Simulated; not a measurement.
**A sheet of SiTe2 under strain**

A free-standing layer, 3 atoms in a cell of 3.751 × 3.751 Å at 120° (1T type), 3.25 Å between its outer nuclei, built from a prototype, its stability not tested in these runs. The program: PBE+D3(BJ), PAW, 420 eV, 15×15×1 mesh. It is strained by x per cent equally along both axes, atoms relaxed; y is the tensile stress along x per length. The small cell can't ripple, as a free sheet would under compression.

```
x (%) y (N/m) vacuum level over E_F (eV)
 -4.0    -4.65                        4.34
 -2.0    -2.14                        4.58
  0.0    -0.02                        4.79
  2.0     1.73                        4.98
  4.0     3.12                        5.16
  7.0        ?                           ?
```

Question: Fit y = c1 x + c2 x² to the other rows, give the stiffness, and predict the missing row.

Answer: Least squares on the rows shown. y = 0.9705 x − 0.04801 x². The stiffness C11 + C12 is 100 c1 = 97 N/m. At x = 7.0 the fit asked for gives 4.44 N/m. The run gave 4.66 N/m, so the fit is 0.22 N/m too low, 2.4 % of the span of the series, against an rms of 0.01 N/m on the fitted rows. The row lies outside the fitted range. With a term in x³ added, a fit to the same known rows predicts 4.52 N/m, which recovers part of the miss; the known rows don't hold the rest.

In the withheld run the vacuum level lies 5.38 eV over E_F.

Wall-clock times with 3 atoms in the input, where recorded: PBE+D3(BJ) relaxation (5 runs), 45 to 60 s each on one thread (processor not recorded); PBE+D3(BJ) cell relaxation, 60 s on one thread of Arm Neoverse V2. Each time covers all that its run computed. Some hosts were shared, and the program was a development build.
